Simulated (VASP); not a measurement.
From an unnamed-code input to VASP: GaAs (distorted NiAs)

Unnamed-code input

```yaml
crystal:
  lattice:
    - [3.7265, 0.0316, -0.0006]
    - [-1.8359, 3.0424, -0.0129]
    - [-0.0011, -0.0258, 6.2741]
  atoms:
    - { symbol: Ga, position: [0.937, 0.9761, 0.9783] }
    - { symbol: Ga, position: [0.9825, 0.9513, 0.4636] }
    - { symbol: As, position: [0.3912, 0.8032, 0.2757] }
    - { symbol: As, position: [0.6878, 0.2855, 0.7493] }
kpoints:
  mp_grid: { grid: [6, 8, 4] }
hamiltonian:
  xc: pbesol
scf:
  occupations: { method: fermi_dirac, width: 0.02 }
  n_extra_bands: 5
output:
  forces: true
  stress: true
  eigenvalues: true
```

Question: Translate this input to VASP.

Answer: 

INCAR

```
LREAL = .FALSE.
ISIF = 2
LCHARG = .FALSE.
IBRION = -1
SIGMA = 0.02
ISMEAR = -1
ENCUT = 520
LWAVE = .FALSE.
NELM = 120
EDIFF = 1E-7
PREC = Accurate
LASPH = .TRUE.
NSW = 0
NBANDS = 26
GGA = PS
```

KPOINTS

```
KPOINTS created by Atomic Simulation Environment
0
Gamma
6 8 4
0 0 0
```

POSCAR

```
Ga As
 1.0000000000000000
     3.7265000000000001    0.0316000000000000   -0.0006000000000000
    -1.8359000000000001    3.0424000000000002   -0.0129000000000000
    -0.0011000000000000   -0.0258000000000000    6.2740999999999998
 Ga  As
   2   2
Cartesian
  1.6986323800000005  2.9740557000000001  6.1247981399999993
  1.9142846200000001  2.9133212400000001  2.8958114899999998
 -0.0170913500000002  2.4489045400000005  1.7191733700000000
  2.0381130199999999  0.8710077399999999  4.6970874999999994
```

VASP ran with the recommended PBE PAW datasets (36 valence electrons in the cell). Other inputs would serve too.

```csv
,unnamed code,VASP
gap between bands v and c on the k mesh,-3.11 eV (bands overlap: a metal),-3.12 eV (bands overlap: a metal)
least direct gap on the k mesh,0.16 eV,0.16 eV
pressure,12.8 GPa,13.1 GPa
largest force,3.18 eV/Å,3.20 eV/Å
```

Each program uses its own PAW datasets. VASP's cell holds 36 valence electrons and the unnamed code's 56. The unnamed code's stress includes a Pulay correction; VASP's doesn't.

The PBEsol single point behind this (4 atoms in its input) took 2 min (wall time) on one MPI rank of Intel Xeon Platinum 8488C. Launch command: `mpirun -np 1 vasp_std`. The host was shared with other jobs, which can slow a run.
